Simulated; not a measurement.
Structure: a 15-atom cell of La2Lu4O9 built on the B-type structure (relaxed group Cm), at its r2SCAN minimum. Space group Cm (No. 8), monoclinic; a = 14.112 Å, b = 3.511 Å, c = 8.683 Å, β = 100.4° in the conventional setting, 14.11 Å³ an atom. Around La lie 7 O at 2.35–2.64 Å; around Lu lie 6 O at 2.15–2.52 Å; around La lie 7 O at 2.32–2.70 Å; around Lu lie 6 O at 2.18–2.44 Å; around Lu lie 7 O at 2.21–2.76 Å; around Lu lie 6 O at 2.16–2.40 Å; around O lie 3 Lu at 2.24–2.44 Å and 2 La at 2.53 Å; around O lie 4 Lu at 2.16–2.24 Å (further sites aren't listed).

The questions ask for values computed with an electronic-structure code on this geometry. No magnetic order and no zero-point or thermal motion; the cell was built from a prototype and may be hypothetical.

Given (8×8×4 mesh): r2SCAN gives an indirect gap of 3.98 eV, from k = (0.115, 0.115, 0.115) to Y₂; the least direct gap is 4.08 eV at Y₂.

Q: How does the gap change from r2SCAN to PBE+SOC (8×8×4)?

A: PBE+SOC gives an indirect gap of 3.48 eV, from k = (0.115, 0.115, 0.115) to Y₂; the least direct gap is 3.59 eV at Y₂. The gap differs by -0.50 eV from r2SCAN's.

Q: Estimate the gap with HSE06 on 4×4×2.

A: HSE06 gives an indirect gap of 5.08 eV, from Γ–C (0.94 of the way from Γ) to Y₂; the least direct gap is 5.20 eV at Y₂. The gap differs by +1.10 eV from r2SCAN's.

Q: Estimate the gap with PBE0 on 4×4×2.

A: With PBE0 the valence top lies at Γ–C (0.94 of the way from Γ) and the conduction bottom at Y₂, 5.83 eV higher; the smallest vertical gap, at Y₂, is 5.95 eV. The gap differs by +1.86 eV from r2SCAN's.

Q: What are ε∞ and the Born charges with r2SCAN?

A: ε∞: 4.14, 4.29 and 4.39 along x, y and z. Born charges, averaged over directions: La +4.08, Lu +3.59 to +3.77, O -2.66 to -2.45 e. The program notes that the ground state's band table doesn't vouch for all the bands that the response reads.

Q: What do these levels agree on?

A: Among these functionals the gap stays indirect.

Only the levels marked +SOC include spin-orbit coupling.

Where an edge lies off the special points, it is a point of the mesh or the k point where a search put PBE's edge or least direct gap, reused for the other functionals, whose own edges may lie a little apart.

Coordinates of k points refer to the reciprocal vectors of the primitive cell of the runs.

The meshes of the hybrids are coarse, so their gaps aren't converged to the digits shown.

PBE's own run along the path (3.54 eV) came before the search for the edges and missed one, so it isn't listed.

Run times: 8 timed runs behind this (inputs of 15 atoms) needed 25 s to 6.9 min of wall time each (median 94 s), on one NVIDIA H100 GPU, with 2 threads of AMD EPYC 7R13 (Zen 3). Of these: r2SCAN single point, 25 s; PBE band structure, 27 s; r2SCAN relaxation, 72 s; PBE relaxation, 2 min; HSE06 single point, 2.7 min; PBE0 single point, 3 min. This isn't a like-for-like benchmark. The hosts were shared, so the times are rough. The program was a development build.
